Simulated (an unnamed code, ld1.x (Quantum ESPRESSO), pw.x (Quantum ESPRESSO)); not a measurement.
## zirconium: does the TM potential hold in the solid?

```json
{"Element": "Zr (Z = 40)", "Generator": "ld1.x (Quantum ESPRESSO) 7.5", "Type": "norm-conserving Troullier–Martins (Kleinman–Bylander form)", "Functional": "PBE", "Relativity": "scalar-relativistic", "Frozen core": "[Kr]", "Valence charge": "4", "Reference configuration": "4d2 5s2 5p0", "Partial waves": "5p (bound, empty): rc 3.60 bohr; 4d (bound): rc 2.20 bohr; 5s (bound): rc 2.60 bohr", "Local potential": "the s channel", "Core correction": "none"}
```

Crystal test: bcc Zr in pw.x 7.5, no spin, 13³ k-points, Fermi–Dirac smearing 0.01 Ry, cutoffs 45/180 Ry. The reference is all-electron LAPW (unnamed code) with the same functional, mesh and smearing; V0 and B0 come from Birch–Murnaghan fits to the pressures at five volumes. Errors are pseudo minus all-electron; Δ is the rms difference of the E(V) curves that follow from these fits, minima aligned, over ±6 % about the mean V0. Mesh and smearing are coarse, so the numbers serve the comparison and aren't converged zero-temperature values; the lattice is a test structure that the element need not adopt.

All-electron: a0 = 3.582 Å (V0 = 22.98 Å³/atom), B0 = 86.4 GPa.

How far does the potential miss the all-electron equation of state?

mean pressure error (GPa): +5.83. The pressure does not cross zero within the volumes sampled, so no fit is given. The largest radius (3.60 bohr) exceeds half the bond length (2.93 bohr), so the spheres overlap, which is one possible source of error among others. This is a poor potential for the solid.

```json
{"V (Å³/atom)": "21.920", "P all-electron (GPa)": "4.41", "P pseudo (GPa)": "11.07"}
{"V (Å³/atom)": "22.497", "P all-electron (GPa)": "1.91", "P pseudo (GPa)": "8.12"}
{"V (Å³/atom)": "23.074", "P all-electron (GPa)": "-0.34", "P pseudo (GPa)": "5.46"}
{"V (Å³/atom)": "23.651", "P all-electron (GPa)": "-2.37", "P pseudo (GPa)": "3.06"}
{"V (Å³/atom)": "24.228", "P all-electron (GPa)": "-4.19", "P pseudo (GPa)": "0.89"}
```

At the middle volume, how do free energy and pressure move when the wave cutoff is lowered (ecutrho kept at four times it)?

```json
{"cutoff (Ry)": "20", "shift of F (meV/atom)": "+731.5", "shift of P (GPa)": "-16.76"}
{"cutoff (Ry)": "27", "shift of F (meV/atom)": "+72.1", "shift of P (GPa)": "-3.09"}
{"cutoff (Ry)": "36", "shift of F (meV/atom)": "+1.2", "shift of P (GPa)": "-0.10"}
```

The run at the middle volume (84 k-points, 6 iterations) took about 4.5 s on one core of a shared host (Neoverse-V1, 64 threads, 495 GiB, load 12).
